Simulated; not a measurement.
## Na₂S (antifluorite): gap against strain (isotropic on every length)

Na₂S in the antifluorite structure, relaxed with r2SCAN in a PAW code, then strained (isotropic on every length; changes of length per length, axes as in the cell below) with the atoms relaxed again within the symmetry that is left. The symmetry is Fm-3m (No. 225, cubic); conventional cell a = 6.511 Å, 23.00 Å³ an atom. S has 8 Na at 2.82 Å; Na has 4 S at 2.82 Å. Calculated for a static, non-magnetic cell.

```xyz
3
Lattice="0.0000 3.2554 3.2554 3.2554 0.0000 3.2554 3.2554 3.2554 0.0000" Properties=species:S:1:pos:R:3 pbc="T T T"
S     0.0000    0.0000    0.0000
Na    1.6277    1.6277    1.6277
Na    4.8831    4.8831    4.8831
```

Gaps are the least over each mesh (PBE 8×8×8, r2SCAN 8×8×8, HSE06 6×6×6 when unstrained) and the special points, which keep their unstrained names; stress is the change from the unstrained cell, compression positive.

```tsv
strain (%)	gap, PBE (eV)	gap, r2SCAN (eV)	gap, HSE06 (eV)	edges, HSE06	mean stress, r2SCAN (GPa)	energy rise, r2SCAN (meV/atom)
-4.95	3.084	3.667	4.132	Γ	+6.50	57.8
0.0	2.534	3.088	3.526	Γ	0.00	0.0
+1.5	2.388	2.935	3.364	Γ	-1.25	4.2
+4.0	2.164	2.699	3.113	Γ	-2.81	27.8
```

Task: Estimate the row for a strain of -1.07 %.

Result:
```tsv
strain (%)	gap, PBE (eV)	gap, r2SCAN (eV)	gap, HSE06 (eV)	edges, HSE06	mean stress, r2SCAN (GPa)	energy rise, r2SCAN (meV/atom)
-1.07	2.643	3.203	3.647	Γ	+1.06	2.4
```

Between zero and the nearest strains the slope of the HSE06 gap against strain is -0.113 eV per percent for negative and -0.108 for positive strain.

The meshes of the hybrids are coarse, so their gaps aren't converged to the digits shown.

Wall time of the runs with 3 atoms in the input: PBE single point (5 runs), 0.65 to 2.5 s each; r2SCAN single point (5 runs), 1.6 to 9.8 s each; HSE06 single point (5 runs), 24 s to 1.9 min each. They ran on 2 to 4 threads of Arm Neoverse N1 or Arm Neoverse V1 (where recorded). The times give a sense of scale, and aren't a controlled comparison. Some hosts were shared with other jobs. The program was a development build.
